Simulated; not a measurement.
An input and the part of its output that reports the observables at the nuclei.

The cell is a measured structure from the Crystallography Open Database (COD), relaxed with PBE at fixed cell and then changed (z compressed by 2 %, ions relaxed).

```yaml
crystal:
  lattice:
    - [4.91636, 0.0, 0.0]
    - [-2.45818, 4.2576926541, 0.0]
    - [0.0, 0.0, 5.300232]
  atoms:
    - { symbol: Si, position: [0.4658954891, 0.0, 0.6666666667] }
    - { symbol: Si, position: [0.0, 0.4658954891, 0.3333333333] }
    - { symbol: Si, position: [0.5341045109, 0.5341045109, 0.0] }
    - { symbol: O, position: [0.4101954736, 0.2742409529, 0.779398379] }
    - { symbol: O, position: [0.7257590471, 0.1359545208, 0.4460650457] }
    - { symbol: O, position: [0.8640454792, 0.5898045264, 0.1127317124] }
    - { symbol: O, position: [0.2742409529, 0.4101954736, 0.220601621] }
    - { symbol: O, position: [0.1359545208, 0.7257590471, 0.5539349543] }
    - { symbol: O, position: [0.5898045264, 0.8640454792, 0.8872682876] }
kpoints:
  mp_grid: { grid: [7, 7, 6] }
scf:
  occupations: { method: fermi_dirac, width: 0.02 }
hamiltonian:
  xc: pbe
  pseudopotentials: { kind: paw }
output:
  forces: true
  stress: true
  populations: true
  efg: { quadrupole_moments_barn: { O: -0.02558 }, contact_densities: true }
  write_density: true
  write_potential: true
  elf: true
  volumetric_format: npy
relax:
  f_tol: 0.02
  max_steps: 60
```

```sh
dft run input.yaml --threads 4 --pin off --max-ram 8192MiB --backend cpu --events-out ev --progress --plain --runs-dir out
```

The run relaxes the ions first, and the block belongs to the relaxed positions.

Of the output, the block on the nuclei alone is shown; the set-up, the SCF iterations, energies, forces and stress are cut. One atom of each set with nearly equal values is shown.

```
--- PAW observables at the nuclei: V_zz in 10²¹ V/m², potentials from the cell's mean, atoms counted from 1 ---
  atom   1  Si V_zz =    -0.583946   η = 0.6523   by run symmetry: allowed
            electrostatic potential = -1355.174759 V   contact ρ = 12801.500187 e/Å³
  atom   4  O  V_zz =    +9.182630   η = 0.2806   by run symmetry: allowed   C_q = -5.6797 MHz
            electrostatic potential = -619.577708 V   contact ρ = 2153.898310 e/Å³
```

The relaxation (4 steps) took 15 s of wall time (53 s of CPU time) and 0.55 GiB at its peak, on 4 threads of Intel Xeon Platinum 8259CL CPU @ 2.50GHz (Skylake/Cascade Lake) (x86_64; 16 cores open to the job, memory cap 8.0 GiB, no GPU), a shared host with a load of 0.7 a core.
